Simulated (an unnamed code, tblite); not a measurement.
## A script for KAgBr₂ (GFN2-xTB)

These are simulated results from tblite 0.8.0, not measurements. The cell was built from a prototype and was relaxed with r2SCAN in plane waves (unnamed code). It may be hypothetical. All runs are without spin polarisation.

It is trigonal, R-3m (No. 166); conventional cell a = 4.371 Å, c = 21.208 Å, 29.25 Å³ an atom. K has 6 Br at 3.24 Å; Ag has 6 Br at 2.94 Å; Br has 3 Ag at 2.94 Å and 3 K at 3.24 Å.

tblite solves periodic systems at the zone centre alone, so the script builds a cluster of 3×3×1 conventional cells (108 atoms), which folds in a coarse mesh of k points.

Input script:

```python
import json
from ase import Atoms
from ase.build import make_supercell
from ase.units import Bohr, GPa, Hartree
from tblite.interface import Calculator

atoms = Atoms(['K', 'Ag', 'Br', 'Br'],
              cell=[[2.185612, 1.261863, 7.069349], [-2.185612, 1.261863, 7.069349], [-0.0, -2.523727, 7.069349]],
              scaled_positions=[[1.0, -0.0, 0.0], [0.5, 0.5, 0.5], [0.237727, 0.237727, 0.237727], [0.762273, 0.762273, 0.762273]],
              pbc=True)
cluster = make_supercell(atoms, [[3, -3, 0], [0, 3, -3], [1, 1, 1]])
calc = Calculator('GFN2-xTB', cluster.numbers, cluster.positions / Bohr, lattice=cluster.cell[:] / Bohr, periodic=cluster.pbc)
calc.set('temperature', 0.02 / Hartree)
calc.set('max-iter', 150)
res = calc.singlepoint()
levels = res.get('orbital-energies') * Hartree
nv = round(res.get('orbital-occupations').sum() / 2)
cells = len(cluster) // len(atoms)
out = {'energy_per_cell': res.get('energy') * Hartree / cells, 'homo': levels[nv - 1], 'lumo': levels[nv],
       'stress': (-res.get('virial') * Hartree / cluster.get_volume() / GPa).tolist(), 'charges': res.get('charges')[:len(atoms)].tolist(), 'electrons': 2 * nv / cells}
json.dump(out, open('results.json', 'w'))
for key, value in out.items():
    print(key, value)
```

Command: `python run.py`.

What it printed:

```
------------------------------------------------------------
  cycle        total energy    energy error   density error
------------------------------------------------------------
      1     -334.2637445071  -3.3447905E+02   1.1216246E+00
      2     -337.3195320436  -3.0557875E+00   5.5464560E-01
      3     -338.2663435615  -9.4681152E-01   1.1565460E-01
      4     -338.3112482195  -4.4904658E-02   8.7974671E-02
      5     -338.5580287797  -2.4678056E-01   8.1264120E-02
      6     -338.6166554895  -5.8626710E-02   2.8349745E-02
      7     -338.6239297199  -7.2742304E-03   2.5073027E-02
      8     -338.6288153723  -4.8856524E-03   1.6038240E-02
      9     -338.6333613427  -4.5459704E-03   5.8073499E-03
     10     -338.6333820990  -2.0756288E-05   5.5918996E-03
     11     -338.6334023762  -2.0277222E-05   5.9728195E-04
     12     -338.6334051831  -2.8068488E-06   7.1217473E-04
     13     -338.6334066614  -1.4783249E-06   9.1381356E-04
     14     -338.6334074124  -7.5105811E-07   1.0127750E-03
     15     -338.6334086866  -1.2741286E-06   1.7488848E-04
     16     -338.6334089168  -2.3018299E-07   9.7175695E-05
     17     -338.6334090252  -1.0842115E-07   7.7745185E-05
     18     -338.6334090378  -1.2653516E-08   7.4736849E-05
     19     -338.6334089718   6.6059840E-08   8.6684731E-05
     20     -338.6334090581  -8.6367606E-08   6.5672257E-05
     21     -338.6334091637  -1.0557284E-07   4.9835963E-05
     22     -338.6334092065  -4.2837542E-08   1.1627735E-05
------------------------------------------------------------

energy_per_cell -341.2846080987734
homo -9.656055347656425
lumo -5.984442106397686
stress [[-0.8087107030787659, -0.00020177705438534908, 3.1232641048886905e-06], [-0.00020177705438529096, -0.8089385433430435, 9.214871053844434e-06], [3.123264104971778e-06, 9.214871053826587e-06, -1.2460783306974244]]
charges [0.6850345285615287, 0.10652564859013036, -0.3957761993727256, -0.39579009402088394]
electrons 26.0
```

The cycle table is in hartree for the whole cluster, and the lines after it are in eV (the energy for one cell). The printed stress is in GPa and positive in compression, and the pressure is its mean diagonal.

GFN2-xTB gives a gap of 3.67 eV. On the same cell, plane-wave PBE (unnamed code, 8×8×8 k points and the special points) gives a gap of 2.25 eV and r2SCAN a gap of 2.83 eV; on shared hosts these took about 21 and 56 core-seconds on the 4-atom cell. Semilocal gaps usually lie below measured ones. xTB was fitted to molecules, so gaps, charges and pressures of solids can be far off, and the gap also depends on the size of the cluster.

The same script was run on cells scaled at fixed shape and fractional coordinates:

```
volume (Å³/atom)  energy (meV/atom)  pressure (GPa, positive in compression)  gap (eV)
           25.74               17.7                                     2.98      4.59
           27.49               -1.8                                     0.69      4.29
           29.25                0.0                                    -0.95      3.67
           31.00               17.1                                    -2.14      3.17
           32.75               45.2                                    -2.98      2.76
```

A Birch-Murnaghan fit puts the minimum at 28.17 Å³/atom, 3.7 % below the given cell, with a bulk modulus of 27.2 GPa at fixed shape.

xTB was fitted mostly to molecules, and a small cluster samples few k points, so gaps, pressures and kinks along a curve can be far from a solid's.

Spin-orbit coupling is left out.
